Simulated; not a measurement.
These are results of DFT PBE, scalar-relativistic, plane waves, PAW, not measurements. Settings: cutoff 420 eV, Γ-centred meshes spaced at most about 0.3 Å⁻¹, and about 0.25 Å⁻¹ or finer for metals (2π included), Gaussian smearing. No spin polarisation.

These are static total energies at zero pressure.

Question: Which of these relaxed structures of GaSb3 is the lowest in energy?
A.

```
CELL_PARAMETERS angstrom
5.02079 0.00000 0.00000
-2.51040 4.34814 0.00000
0.00000 0.00000 5.65794
ATOMIC_POSITIONS crystal
Ga 0.66667 0.33333 0.00000
Sb 0.33333 0.66667 0.00000
Sb 0.00000 0.00000 0.50000
Sb 0.66667 0.33333 0.50000
```

B.

```
CELL_PARAMETERS angstrom
5.96799 0.00000 0.00000
0.00000 5.96799 0.00000
0.00000 0.00000 5.96799
ATOMIC_POSITIONS crystal
Ga 0.00000 0.00000 0.00000
Ga 0.50000 0.50000 0.50000
Sb 0.00000 0.50000 0.25000
Sb 0.00000 0.50000 0.75000
Sb 0.25000 0.00000 0.50000
Sb 0.75000 0.00000 0.50000
Sb 0.50000 0.75000 0.00000
Sb 0.50000 0.25000 0.00000
```

C.

```
CELL_PARAMETERS angstrom
4.72874 0.00000 0.00000
-2.36437 4.09521 0.00000
0.00000 0.00000 11.72801
ATOMIC_POSITIONS crystal
Ga 0.33333 0.66667 0.25000
Ga 0.66667 0.33333 0.75000
Sb 0.00000 0.00000 0.25000
Sb 0.00000 0.00000 0.75000
Sb 0.33333 0.66667 0.55941
Sb 0.66667 0.33333 0.05942
Sb 0.33333 0.66667 0.94059
Sb 0.66667 0.33333 0.44059
```

D.

```
CELL_PARAMETERS angstrom
-3.02169 3.02169 3.02169
3.02169 -3.02169 3.02169
3.02169 3.02169 -3.02169
ATOMIC_POSITIONS crystal
Ga 0.00000 0.00000 0.00000
Sb 0.00000 0.50000 0.50000
Sb 0.50000 0.00000 0.50000
Sb 0.50000 0.50000 0.00000
```

E.

```
CELL_PARAMETERS angstrom
0.00000 3.71774 3.71774
3.71774 0.00000 3.71774
3.71774 3.71774 0.00000
ATOMIC_POSITIONS crystal
Ga 0.00000 0.00000 0.00000
Sb 0.25000 0.25000 0.25000
Sb 0.75000 0.75000 0.75000
Sb 0.50000 0.50000 0.50000
```

Answer: D. The next of these, C, lies 73 meV/atom higher. Forms: D Im-3m; C P6_3/mmc; E BiF3 (D0_3) type, Fm-3m; B A15 type, Pm-3n; A P-6m2. Counting Sb atoms around Ga (those within 1.25 times the shortest such distance or 1.15 times the sum of covalent radii; a plus sign parts nearer from farther groups; the shortest distance is added where it exceeds 1.18 times the sum of covalent radii): D has Ga 6; C has Ga 3; E has Ga 8+6 from 3.2 Å; B has Ga 12 from 3.3 Å; A has Ga 5. D holds Sb–Sb bonds in all directions (shortest 3.02 Å); B holds Sb–Sb chains (shortest 2.98 Å); A holds Sb–Sb nets (shortest 2.90 Å) (bonds between like non-metal atoms; other contacts aren't counted). Origin: A, B, C and D, invented; E, reached from a Materials Project cell. Even the lowest of the cells shown lies +0.07 eV/atom against the elements.

The k mesh leaves some 4 meV/atom of noise in the energy of each metallic cell. These runs have no spin–orbit coupling, which can matter for Sb. Cells relaxed within their symmetry can be saddle points. Some types were kept out of the candidates beforehand, so the set may lack a known form.
